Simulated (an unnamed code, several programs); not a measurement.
GaBi (zincblende), relaxed with r2SCAN in the unnamed code (plane waves, PAW): it is cubic, F-43m (No. 216); conventional cell a = 6.358 Å, 32.12 Å³ an atom. Ga has 4 Bi at 2.75 Å; Bi has 4 Ga at 2.75 Å. The cell was then scaled with its shape and fractional coordinates held. These are computed values for a spin-unpolarised cell that may be hypothetical; none is a measurement.

```
V (Å³/atom)  E (meV/atom)
     30.197         17.19
     31.161          4.01
     32.124          0.00
     34.052         13.90
```

(1) Pass a cubic E = c₀ + c₁u + c₂u² + c₃u³, with u = V − 31.883 Å³, through these points.

(2) Where is the minimum, and what bulk modulus follows?

(3) Predict the energy and the pressure at the withheld volume, 33.088 Å³.

Results:

(1) c₀ = 0.22, c₁ = -1.956, c₂ = 4.372, c₃ = -0.2594 (meV and Å³).

(2) dE/du = 0 at u = +0.228, so V₀ = 32.11 Å³. B = V₀ d²E/dV² = 32.11 × (2c₂ + 6c₃u) = 32.11 × 8.389 = 269 meV/Å³, and 1 meV/Å³ is 0.16022 GPa: 43 GPa. A third-order Birch-Murnaghan fit to all five points gives 32.12 Å³ and 43 GPa.

(3) With u = +1.205: E ≈ 3.76 meV and P = −dE/dV ≈ -1.19 GPa. The run gives 3.70 meV and, from its stress, -1.19 GPa.

Cost: 5 of the runs behind this (r2SCAN single point; inputs of 2 atoms) took 3 to 3.5 s of wall time each (median 3 s), on 2 threads of Arm Neoverse V1. Launch command: `dft run input.yaml --threads 2 --pin off --max-ram 2764MiB --backend cpu --events-out ev --progress --plain --runs-dir out`. The hosts were shared, and the unnamed code was a development build.
